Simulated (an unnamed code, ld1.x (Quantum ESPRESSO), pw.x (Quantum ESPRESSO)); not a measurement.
## Equation-of-state test of one TM potential (S)

S, norm-conserving Troullier–Martins (Kleinman–Bylander form), made with ld1.x (Quantum ESPRESSO) 7.5 (LDA (PW92), scalar-relativistic). Core [Ne], reference 3s1.5 3p4.5. Waves: 3s (bound): rc 1.40 bohr; 3p (bound): rc 1.65 bohr; 3d channel at 0.3 Ry: rc 1.45 bohr. Local part: the d channel. Core correction: Bessel-smoothed model core, default radius (core density twice the valence density).

Atomic tests: cutoffs needed: 25 Ry and 60 Ry (the cutoffs (Ry, on a coarse ladder) from which the occupation-weighted sum of valence levels, in a spherical-Bessel basis at the reference potential, stays within 10 and 1 mRy of its value at 400 Ry); ghost test: no extra level below or beside the all-electron valence levels (s, p, d, f tested) (spherical-Bessel basis up to 400 Ry, 20 bohr box); largest excitation error: +310 meV (all-electron minus pseudo) for 3s2 3p0, out of 7 test configurations.

Crystal test: diamond S in pw.x 7.5, no spin, 8³ k-points, Fermi–Dirac smearing 0.01 Ry, cutoffs 75/300 Ry. The reference is all-electron LAPW (unnamed code) with the same functional, mesh and smearing; V0 and B0 come from Birch–Murnaghan fits to the pressures at five volumes. Errors are pseudo minus all-electron; Δ is the rms difference of the E(V) curves that follow from these fits, minima aligned, over ±6 % about the mean V0. Mesh and smearing are coarse, so the numbers serve the comparison and aren't converged zero-temperature values; the lattice is a test structure that the element need not adopt.

```
V (Å³/atom)  P all-electron (GPa)  P pseudo (GPa)
     21.261                  2.97            2.37
     21.820                  1.40            0.85
     22.380                  0.01           -0.51
     22.939                 -1.24           -1.73
     23.499                 -2.36           -2.82
```

All-electron: a0 = 5.636 Å (V0 = 22.38 Å³/atom), B0 = 52.8 GPa.

Pseudopotential: mean pressure error (GPa): -0.52; a0 (Å): 5.618; a0 error (%): -0.33; B0 error (%): +0.8; Δ (meV/atom): 2.6.

Task: At the middle volume, how do free energy and pressure move when the wave cutoff is lowered (ecutrho kept at four times it)?

Result:

| cutoff (Ry) | shift of F (meV/atom) | shift of P (GPa) |
| --- | --- | --- |
| 34 | +123.7 | +0.04 |
| 45 | +67.2 | -1.11 |
| 60 | +8.0 | -0.45 |

The run at the middle volume (29 k-points, 7 iterations) took about 34 s on one core of a shared host (Neoverse-N1, 64 threads, 498 GiB, load 25).
